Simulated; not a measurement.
Rocksalt MgSe, relaxed with r2SCAN. It is cubic, Fm-3m (No. 225); a = 5.473 Å in the conventional setting, 20.49 Å³ an atom. Mg is surrounded by 6 Se at 2.74 Å; Se is surrounded by 6 Mg at 2.74 Å.

The axes x, y and z are those of this cell:
```
Mg Se
1.0
     0.00000    2.73627    2.73627
     2.73627    0.00000    2.73627
     2.73627    2.73627    0.00000
Mg Se
1 1
Direct
  0.00000 0.00000 0.00000
  0.50000 0.50000 0.50000
```

Unstrained: PBE gives an indirect gap of 1.805 eV, from Γ to X; the least direct gap is 2.529 eV at Γ. r2SCAN gives an indirect gap of 2.477 eV, from Γ to X; the least direct gap is 3.438 eV at Γ. HSE06 gives an indirect gap of 2.656 eV, from Γ to X; the least direct gap is 3.525 eV at Γ. Meshes: PBE 8×8×8, r2SCAN 8×8×8, HSE06 6×6×6. Strains are changes of length per length, and xy shears are angles. After each strain the atoms were relaxed again with r2SCAN within the symmetry that the strain leaves, so tilts or polar shifts that break it weren't tested; points keep the names that they have in the unstrained zone. No spin polarisation and no zero-point or thermal motion.

Question: One strain changed the r2SCAN stress by xx +6.80, yy +6.80, zz +6.80, xy -3.39, xz -3.39, yz -3.39 GPa (compression positive) and the gap by -0.303 eV (PBE), -0.329 eV (r2SCAN), -0.309 eV (HSE06). Which kind of strain was it, and roughly how large?

Answer: Epitaxial -5.59 % in the plane normal to [111], free normal strain +2.97 %. The pattern of the stress gives the kind; the size needs the stiffness, so it is an estimate.

Question: One strain changed the r2SCAN stress by xx +1.22, yy +1.22, zz +1.22, xy +0.57, xz +0.57, yz +0.57 GPa (compression positive) and the gap by -0.086 eV (PBE), -0.090 eV (r2SCAN), -0.087 eV (HSE06). Which kind of strain was it, and roughly how large?

Answer: Uniaxial -1.76 % along [111], other directions held. The pattern of the stress gives the kind; the size needs the stiffness, so it is an estimate.

Question: Apply xy shear, engineering strain (angle) -5.49 %. How far does the gap move, against the unstrained cell?

Answer: PBE: the gap goes from 1.805 to 1.455 eV (-0.350 eV); with r2SCAN the top three valence levels at Γ, degenerate before, become 1+1+1 from the top over 542 meV. r2SCAN: the gap goes from 2.477 to 2.105 eV (-0.372 eV). HSE06: the gap goes from 2.656 to 2.287 eV (-0.369 eV). The r2SCAN energy rises by 9.4 meV an atom.

Spin-orbit coupling is left out.

The meshes of the hybrids are coarse, so their gaps aren't converged to the digits shown.

The splittings at Γ are without spin-orbit coupling, which regroups them where it is of like size or larger.

Wall time of the runs with 2 atoms in the input: PBE single point (4 runs), 0.79 to 1.1 s each; r2SCAN single point (4 runs), 1.6 to 2.2 s each; HSE06 single point (4 runs), 20 to 49 s each. They ran on 2 to 4 threads of Arm Neoverse V1 (where recorded). Launch command of the longest: `dft run input.yaml --threads 2 --pin off --max-ram 2211MiB --backend cpu --events-out ev --progress --plain --runs-dir out`. Each time covers all that its run computed. Some hosts were shared, and the program was a development build.
